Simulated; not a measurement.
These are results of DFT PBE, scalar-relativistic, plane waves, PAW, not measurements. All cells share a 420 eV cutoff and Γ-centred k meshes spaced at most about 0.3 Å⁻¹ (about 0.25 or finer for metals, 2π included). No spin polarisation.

Each guess is relaxed in cell and atoms at zero pressure, on a coarse mesh first where it starts far from rest and then on a converged one. The steps can't lower the symmetry of the start, but it can rise. Energies are static (0 K, no zero-point motion).

Two unrelaxed guesses for Cd₂SeS:

A.

```xyz
4
Lattice="3.8180 -4.1971 0.0000 3.8180 4.1971 0.0000 -0.2028 0.0000 3.7930" Properties=species:S:1:pos:R:3 pbc="T T T"
Cd    3.7166   -2.3220    1.8965
Cd    3.7166    2.3220    1.8965
Se    3.7166    0.0000    1.8965
S     3.8180    0.0000    0.0000
```

B.

```xyz
4
Lattice="4.1333 0.0000 0.0000 0.0000 4.1333 0.0000 0.0000 0.0000 5.8453" Properties=species:S:1:pos:R:3 pbc="T T T"
Cd    0.0000    2.0666    1.4613
Cd    2.0666    0.0000    4.3840
Se    2.0666    2.0666    2.9227
S     0.0000    0.0000    0.0000
```

Problem. Which guess leads to the lower structure, and by how much?

Solution. B ends lower, by 0.59 eV/atom. A: C2/m at 30.4 Å³/atom → C2/m at 25.0 Å³/atom; B: P-4m2 at 25.0 Å³/atom → P-4m2 at 27.8 Å³/atom. Counting S or Se atoms around Cd (for each partner element, those within 1.25 times its shortest distance or 1.15 times the sum of covalent radii, where it is the nearest in units of that sum or under 1.3; a plus sign parts groups by distance over the sum of covalent radii), the end of A has Cd 3+2 and the end of B has Cd 4. End of A. Conventional cell: a = 5.664 Å, b = 9.003 Å, c = 4.254 Å, β = 112.8°. Cd is surrounded by 2 S at 2.72 Å, 1 Se at 2.81 Å, 2 Cd at 3.05 Å, 2 Se at 3.30 Å and 1 Cd at 3.38 Å; around Se lie 2 S at 2.81 Å, 2 Cd at 2.81 Å and 4 Cd at 3.30 Å; around S lie 4 Cd at 2.72 Å and 2 Se at 2.81 Å. End of B. Conventional cell: a = 4.289 Å, c = 6.048 Å. Around Cd lie 2 S at 2.58 Å and 2 Se at 2.67 Å; around Se lie 4 Cd at 2.67 Å; S is surrounded by 4 Cd at 2.58 Å.

Ends held by symmetry can be saddle points.
